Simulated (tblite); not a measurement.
# How the settings of tblite move a run on GeSe₂

Simulated with tblite 0.8.0. This is a test of settings. The cell was built from a prototype and was relaxed with r2SCAN+rVV10 in plane waves (unnamed code). Not every such cell is a known phase. All runs are without spin polarisation.

Space group P-3m1 (No. 164), trigonal; conventional cell a = 3.598 Å, c = 6.146 Å, 22.97 Å³ an atom. Ge has 6 Se at 2.56 Å; Se has 3 Ge at 2.56 Å.

The base run uses GFN1-xTB on a cluster of 54 atoms.

```python
import json
from ase import Atoms
from ase.build import make_supercell
from ase.units import Bohr, GPa, Hartree
from tblite.interface import Calculator

atoms = Atoms(['Ge', 'Se', 'Se'],
              cell=[[3.59831868, 0.0, 0.0], [-1.79915934, 3.11623539, 0.0], [0.0, 0.0, 6.14615654]],
              scaled_positions=[[0.0, 0.0, 0.0], [0.333333333, 0.666666667, 0.242379065], [0.666666667, 0.333333333, 0.757620935]],
              pbc=True)
cluster = make_supercell(atoms, [[3, 0, 0], [0, 3, 0], [0, 0, 2]])
calc = Calculator('GFN1-xTB', cluster.numbers, cluster.positions / Bohr, lattice=cluster.cell[:] / Bohr, periodic=cluster.pbc)
calc.set('temperature', 0.02 / Hartree)
calc.set('max-iter', 150)
res = calc.singlepoint()
levels = res.get('orbital-energies') * Hartree
nv = round(res.get('orbital-occupations').sum() / 2)
cells = len(cluster) // len(atoms)
out = {'energy_per_cell': res.get('energy') * Hartree / cells, 'homo': levels[nv - 1], 'lumo': levels[nv],
       'stress': (-res.get('virial') * Hartree / cluster.get_volume() / GPa).tolist(), 'charges': res.get('charges')[:len(atoms)].tolist(), 'electrons': 2 * nv / cells}
json.dump(out, open('results.json', 'w'))
for key, value in out.items():
    print(key, value)
```

Command: `python run.py`. It took 4.1 s on 1 thread of Arm Neoverse V2 (shared host), peak memory 0.12 GiB.

It converged with a gap of 1.37 eV and a pressure of -0.91 GPa (positive in compression). xTB was fitted to molecules, so gaps, charges and pressures of solids can be far off.

Each further run moved one setting: accuracy (scale of the thresholds); mixer-damping (damping of the charge mixer); max-iter (limit on cycles); cluster (size of the cluster in conventional cells). Changes are from the base run, which isn't itself converged in every setting; energies of another Hamiltonian, functional, basis or charge aren't compared, and those at a high electronic temperature are mostly its entropy term.

```
                          setting   how it ended  gap change (eV)  energy change (meV/atom)  pressure change (GPa)  time (s)
                  accuracy = 10.0      converged             0.00                       0.0                   0.00       3.5
                  accuracy = 0.01      converged             0.00                       0.0                   0.00       4.5
              mixer-damping = 0.1      converged             0.00                       0.0                   0.00         4
   max-iter = 5 (poor on purpose)  not converged                –                         –                      –       3.7
cluster = 1x1x1 (poor on purpose)      converged            -0.52                    4713.5                  65.30      0.75
                  cluster = 4x4x3      converged            -0.45                     -88.4                  -1.27        22
```

accuracy = 10.0 changes nothing that matters here. accuracy = 0.01 changes nothing that matters here. mixer-damping = 0.1 changes nothing that matters here. With max-iter = 5 the cycle ended unconverged.

The end of the log, shortened, for max-iter = 5:

```
------------------------------------------------------------
  cycle        total energy    energy error   density error
------------------------------------------------------------
      1     -149.4288052611  -1.4905936E+02   3.4857187E-01
      2     -147.6087355531   1.8200697E+00   4.0229141E-01
      3     -152.0789829953  -4.4702474E+00   1.3206645E-01
      4     -152.0896723106  -1.0689315E-02   5.3039409E-02
      5     -152.2090033879  -1.1933108E-01   3.1672594E-03
------------------------------------------------------------
 total:                                   3.113 sec
tblite.exceptions.TBLiteRuntimeError: SCF not converged in 5 cycles
```

Spin-orbit coupling is left out.
